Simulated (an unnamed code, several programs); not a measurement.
LuP in the zincblende structure, relaxed with PBE in the unnamed code (plane waves, PAW): space group F-43m (No. 216), cubic; conventional cell a = 6.161 Å, 29.24 Å³ an atom. Lu is surrounded by 4 P at 2.67 Å; P is surrounded by 4 Lu at 2.67 Å. The cell was then scaled with its shape and fractional coordinates held. (Calculated; spin-unpolarised; the phase may be known or hypothetical.)

| V (Å³/atom) | E (meV/atom) |
| --- | --- |
| 27.483 | 21.07 |
| 29.237 | 0.00 |
| 30.114 | 4.74 |
| 30.991 | 17.89 |

Q: Pass a cubic E = c₀ + c₁u + c₂u² + c₃u³, with u = V − 29.456 Å³, through these points.

A: c₀ = 0.32, c₁ = +2.831, c₂ = 6.116, c₃ = -0.3286 (meV and Å³).

Q: Where is the minimum, and what bulk modulus follows?

A: dE/du = 0 at u = -0.227, so V₀ = 29.23 Å³. B = V₀ d²E/dV² = 29.23 × (2c₂ + 6c₃u) = 29.23 × 12.680 = 371 meV/Å³, and 1 meV/Å³ is 0.16022 GPa: 59 GPa. A third-order Birch-Murnaghan fit to all five points gives 29.23 Å³ and 59 GPa.

Q: Predict the energy and the pressure at the withheld volume, 28.360 Å³.

A: With u = -1.096: E ≈ 5.00 meV and P = −dE/dV ≈ +1.88 GPa. The run gives 4.95 meV and, from its stress, +1.88 GPa.

Timing: 5 of the runs behind this (PBE single point; inputs of 2 atoms) took 1.1 to 1.3 s of wall time each (median 1.1 s), on 2 threads of Arm Neoverse V1. Launch command: `dft run input.yaml --threads 2 --pin off --max-ram 2764MiB --backend cpu --events-out ev --progress --plain --runs-dir out`. The hosts were shared with other jobs. The unnamed code was a development build.
